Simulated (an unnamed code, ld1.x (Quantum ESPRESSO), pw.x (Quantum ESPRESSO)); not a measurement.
## Equation-of-state test of one TM potential (phosphorus (P))

ld1.x (Quantum ESPRESSO) 7.5 input, shortened:

```
&input
   title='P', zed=15., rel=1, dft='PW', iswitch=3,
   config='[Ne] 3s2 3p3 3d-2'
 /
 &inputp
   pseudotype=2, tm=.true., lloc=2,
   nlcc=.false.
 /
3
3S  1  0   2.00   0.00  1.60  1.60  0.0
3P  2  1   3.00   0.00  1.90  1.90  0.0
3D  3  2  -2.00   0.30  1.75  1.75  0.0
 &test
   configts(1)='3s2 3p3'
 /
```

Atomic tests: cutoffs needed: 21 Ry and 50 Ry (the cutoffs (Ry, on a coarse ladder) from which the occupation-weighted sum of valence levels, in a spherical-Bessel basis at the reference potential, stays within 10 and 1 mRy of its value at 400 Ry); ghost test: no extra level below or beside the all-electron valence levels (s, p, d, f tested) (spherical-Bessel basis up to 400 Ry, 20 bohr box); largest excitation error: +551 meV (all-electron minus pseudo) for 3s1 3p0, out of 7 test configurations.

Crystal test: diamond P in pw.x 7.5, no spin, 9³ k-points, Fermi–Dirac smearing 0.01 Ry, cutoffs 60/240 Ry. The lattice is a test structure that the element need not adopt, and mesh and smearing are coarse.

pw.x input:

```
&control
  calculation='scf', prefix='x', pseudo_dir='./', outdir='./tmp', tstress=.true., disk_io='low'
/
&system
  ibrav=0, nat=2, ntyp=1, ecutwfc=60, ecutrho=240, nbnd=12,
  occupations='smearing', smearing='fd', degauss=0.01
/
&electrons
  conv_thr=1e-09, mixing_beta=0.4, electron_maxstep=70
/
ATOMIC_SPECIES
P 1.0 P.UPF
CELL_PARAMETERS angstrom
  0.00000000 2.67466004 2.67466004
  2.67466004 0.00000000 2.67466004
  2.67466004 2.67466004 0.00000000
ATOMIC_POSITIONS crystal
P 0.0000 0.0000 0.0000
P 0.2500 0.2500 0.2500
K_POINTS automatic
9 9 9 0 0 0
```

```bash
pw.x < P.scf.in > P.scf.out
```

Q: How does the run end?

A: It converges; the pressure is -0.63 GPa against -0.12 GPa from all-electron LAPW.  The log shows:

```
     lattice parameter (alat)  =       7.1480  a.u.
     unit-cell volume          =     258.2453 (a.u.)^3
     number of electrons       =        10.00
     number of Kohn-Sham states=           12
     kinetic-energy cutoff     =      60.0000  Ry
     charge density cutoff     =     240.0000  Ry
     scf convergence threshold =      1.0E-09
     Exchange-correlation= PW
     number of k points=    35  Fermi-Dirac smearing, width (Ry)=  0.0100
     iteration #  1     ecut=    60.00 Ry     beta= 0.40
     total energy              =     -26.44503196 Ry
     estimated scf accuracy    <       0.01928708 Ry
     iteration #  2     ecut=    60.00 Ry     beta= 0.40
     total energy              =     -26.44375395 Ry
     estimated scf accuracy    <       0.00519628 Ry
     iteration #  3     ecut=    60.00 Ry     beta= 0.40
     total energy              =     -26.44401226 Ry
     estimated scf accuracy    <       0.00013042 Ry
     iteration #  4     ecut=    60.00 Ry     beta= 0.40
     total energy              =     -26.44403165 Ry
     estimated scf accuracy    <       0.00000083 Ry
     iteration #  5     ecut=    60.00 Ry     beta= 0.40
     total energy              =     -26.44403234 Ry
     estimated scf accuracy    <       0.00000004 Ry
     iteration #  6     ecut=    60.00 Ry     beta= 0.40
     total energy              =     -26.44403234 Ry
     estimated scf accuracy    <       0.00000001 Ry
     iteration #  7     ecut=    60.00 Ry     beta= 0.40
     the Fermi energy is     7.4909 ev
!    total energy              =     -26.44403234 Ry
     estimated scf accuracy    <          6.2E-11 Ry
     smearing contrib. (-TS)   =      -0.00615979 Ry
     The total energy is F=E-TS. E is the sum of the following terms:
     one-electron contribution =       4.52938042 Ry
     hartree contribution      =       2.32577373 Ry
     xc contribution           =      -6.64879227 Ry
     ewald contribution        =     -26.64423443 Ry
     convergence has been achieved in   7 iterations
          total   stress  (Ry/bohr**3)                   (kbar)     P=       -6.32
```

Time and hardware: one of the runs behind this took 1.3 s of wall time on one thread of Arm Neoverse N1. The machine was shared, so the time is rough.
